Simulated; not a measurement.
# CaFCl: the band gap up the ladder of functionals

An exercise on one series of results from a longer session: the logs are not shown, and one member is left open.

Code: an electronic-structure code. PAW datasets, plane waves. No spin polarisation and no zero-point or thermal motion; the cell was built from a prototype and may be hypothetical.

### The structure to begin with

The cell was relaxed beforehand with r2SCAN.

In-plane lattice: a = 3.776 Å, b = 3.776 Å, γ = 120.0°; thickness between the outer nuclei 2.42 Å. Near Ca stand 3 F at 2.34 Å and 3 Cl at 2.68 Å; near F stand 3 Ca at 2.34 Å; near Cl stand 3 Ca at 2.68 Å.

As a file:

```
Ca F Cl
1.0
     3.77649    0.00000    0.00000
    -1.88824    3.27053    0.00000
     0.00000    0.00000   29.53852
Ca F Cl
1 1 1
Direct
  0.00000 0.00000 0.31271
  0.33333 0.66667 0.34158
  0.66667 0.33333 0.25977
```
The sheet repeats along a and b alone.

The first run:

input.yaml

```yaml
crystal:
  lattice:
    - [3.7764883386, 0.0, 0.0]
    - [-1.8882441693, 3.2705348383, 0.0]
    - [0.0, 0.0, 29.5385165752]
  atoms:
    - { symbol: Ca, position: [0.0, 0.0, 0.3127080817] }
    - { symbol: F, position: [0.3333333333, 0.6666666667, 0.341583464] }
    - { symbol: Cl, position: [0.6666666667, 0.3333333333, 0.2597692512] }
  periodic: [true, true, false]
kpoints:
  mp_grid: { grid: [12, 12, 1] }
  band_path:
    path:
      - [0, 0, 0]
      - [0.5, 0, 0]
      - [0.3333333333333, 0.3333333333333, 0]
      - [0, 0, 0]
    npoints: 10
hamiltonian:
  xc: pbe
scf:
  occupations: { method: fermi_dirac, width: 0.02 }
  n_extra_bands: 4
output:
  forces: true
  stress: true
  eigenvalues: true
```

On the command line:

```bash
$ dft run input.yaml --threads 4 --pin off --max-ram 5529MiB --backend cpu --events-out ev --progress --plain --runs-dir out
```

Among the steps run: PBE band path; r2SCAN; Single point with HSE06; PBE0 at the same geometry; LDA; Single point with LC-ωPBE; Single point with r2SCAN0.

One table of the session follows, with a row left open; its other results are not shown here.

| level | gap (eV) |
| --- | --- |
| PBE | 4.93 |
| r2SCAN | 5.64 |
| HSE06 | 6.09 |
| PBE0 | 6.78 |
| LDA | 4.93 |
| LC-ωPBE | ? |
| r2SCAN0 | 7.21 |

Estimate the missing values for LC-ωPBE.

**Answer.** gap (eV): 10.23. In the column «gap (eV)» it is the highest.

Meshes: PBE 12×12×1, r2SCAN 12×12×1, HSE06 6×6×1, PBE0 6×6×1, LDA 12×12×1, LC-ωPBE 6×6×1, r2SCAN0 6×6×1.

What this shows: The gap runs from 4.93 eV (LDA) to 10.23 eV (LC-ωPBE). PBE reaches 81 % of the HSE06 value, and r2SCAN 93 %. PBE0 lies 0.69 eV above HSE06, which differs from it by screening the long-range exchange.

To keep in mind: Warnings in the runs' records: stress scf threshold loose, stress exchange threshold loose, xc potential rough in thin density.

Wall-clock times with 3 atoms in the input: LDA single point, 5.1 s; PBE band structure, 6.6 s; r2SCAN single point, 11 s; LC-wPBE single point, 1.8 min; HSE06 single point, 2 min; PBE0 single point, 2 min; r2SCAN0 single point, 3.1 min. They ran on 4 threads of Arm Neoverse V1. This isn't a like-for-like benchmark. The hosts were shared, so the times are rough. The program was a development build.
